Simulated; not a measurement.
Here is an unrelaxed guess for ScAl2.

```cif
data_structure
_symmetry_space_group_name_H-M 'Cmcm'
_symmetry_Int_Tables_number 63
_cell_length_a 8.5749
_cell_length_b 4.9507
_cell_length_c 4.6824
_cell_angle_alpha 90.000
_cell_angle_beta 90.000
_cell_angle_gamma 90.000
_cell_volume 198.78
loop_
_atom_site_label
_atom_site_type_symbol
_atom_site_symmetry_multiplicity
_atom_site_Wyckoff_symbol
_atom_site_fract_x
_atom_site_fract_y
_atom_site_fract_z
_atom_site_occupancy
Sc1 Sc 4 c 0.50000 0.83333 0.75000 1
Al1 Al 8 g 0.33333 0.33333 0.75000 1
```

Computed with DFT PBE, scalar-relativistic, plane waves, PAW. Cutoff 420 eV; k points 6×6×4 on the computed 6-atom cell (Γ-centred); Gaussian smearing, width 0.10 eV; no spin polarisation.

Formation energies are uncorrected and refer to the elements' standard structures at the same level.

Question: How far from equilibrium is it?

Answer: The pressure is 12.1 GPa (the mean over three directions, positive in compression), the largest force is 0.90 eV/Å, and the energy is −0.05 eV/atom against the elements. The shortest distance is 2.86 Å.

Question: How much does it gain on relaxing, and where does it end?

Answer: Relaxing gains about 0.21 eV/atom (the start's value is from the coarse mesh, so the gain is rough) in 26 ionic steps and ends at −0.26 eV/atom on the finer mesh. The symmetry stays Cmcm (No. 63). The volume per atom grows by 13.2 %, from 16.6 to 18.7 Å³. The shortest distance goes from 2.86 Å (Sc–Al and Al–Al) to 2.75 Å (Al–Al). Conventional cell: a = 10.329 Å, b = 4.781 Å, c = 4.556 Å. Sc is surrounded by 6 Al at 2.87–2.99 Å, 2 Sc at 3.16 Å, 4 Al at 3.23–3.28 Å and 2 Sc at 3.45 Å; around Al lie 6 Al at 2.75–2.86 Å, 3 Sc at 2.87–2.99 Å and 2 Sc at 3.23–3.28 Å.

The last run used a 10×10×8 mesh (in the run's order of axes) for its 6-atom cell and Gaussian smearing of 0.10 eV. The relaxation can't lower the symmetry of the start. Symmetry constrained the relaxation, so the result can be a saddle point. Another cell of ScAl2 relaxed alike, in Cmcm, lies 64 meV/atom lower, so this cell isn't the stable form at this level.

Wall times with 6 atoms in the input, where recorded: PBE single point (2 runs), 12 to 33 s each; PBE cell relaxation (4 runs), 2.4 to 6.6 min each. They ran on one thread of Intel Xeon at 2.5 GHz (Skylake/Cascade Lake). Launch command: `dft run input.yaml --threads 1 --pin off --max-ram 2560MiB --backend cpu --events-out ev --progress --plain --runs-dir out`. The times give a sense of scale, and aren't a controlled comparison. The hosts were shared with other jobs. The program was a development build.
